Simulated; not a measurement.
# N started on an O site next to an O vacancy in α-quartz SiO2, 71 atoms, charge +2

All numbers come from an electronic-structure code (PAW, plane waves, no spin–orbit coupling) at the single k point (¼, ¼, ¼) without its symmetry partners. The atoms were relaxed with PBEsol in a fixed cell; other functionals are single points on those atoms unless said otherwise. The valence top and gap of the host come from its small cell on a dense mesh, with the band extrema sought between the mesh points, lined up by the mean potential, PBEsol gap 5.72 eV, r²SCAN gap 6.49 eV. The charge correction uses an assumed dielectric constant of 4.5.

Cell: a = 9.902 Å, b = 9.902 Å, c = 10.886 Å, α = 90.00°, β = 90.00°, γ = 120.00°.

Nearest atoms after relaxation, from the placed atom (for vacancies from the middle of the vacant sites): Si at 1.65 Å, Si at 1.73 Å, O at 2.61 Å, O at 2.65 Å, O at 2.74 Å, O at 2.79 Å, O at 2.81 Å, O at 3.25 Å.

Chemical potentials μ are those of reference phases of the elements at zero temperature by the same functional (the usual solids, diamond for C, grey Sn, and the molecules H2, N2, O2, F2, Cl2, Br2 and S8).

| functional | E(defect) − E(host) − Σ nμ + q·E_VBM (eV) | monopole (eV) | alignment (eV) | formation energy at E_F = VBM (eV) | moment (μB) | wall time, shared host |
| --- | --- | --- | --- | --- | --- | --- |
| PBEsol | 6.36 | 1.86 | -0.94 | 7.28 | 1.0 | 16 s on NVIDIA GB200 (relaxation) |
| r²SCAN | 6.18 | 1.86 | -0.92 | 7.12 | 1.0 | 5 s on NVIDIA GB200 |

r²SCAN one-electron levels near the gap (the ten most localised at most), from the host's valence top, not corrected for the charge's images:

```csv
level (eV),spin,filling,atoms sharing it,element of the atom with most weight
0.22,up,1.00,23.3,spread
0.24,up,1.00,24.5,spread
0.46,down,1.00,21.7,spread
0.46,up,1.00,22.2,spread
0.48,up,1.00,19.5,O
0.48,down,1.00,20.9,O
2.17,down,0.00,1.9,N
6.12,up,0.00,4.6,Si
6.17,down,0.00,4.6,Si
6.77,up,0.00,4.1,Si
```

PBEsol tends to spread a hole over several anions where a hybrid would trap it on one, and single points on PBEsol atoms lack that distortion.

All elements are taken at their own reference at once; growth conditions shift these energies, within the limits that competing phases set.

One k point and a cell of this size can leave errors of several tenths of an eV in such numbers.
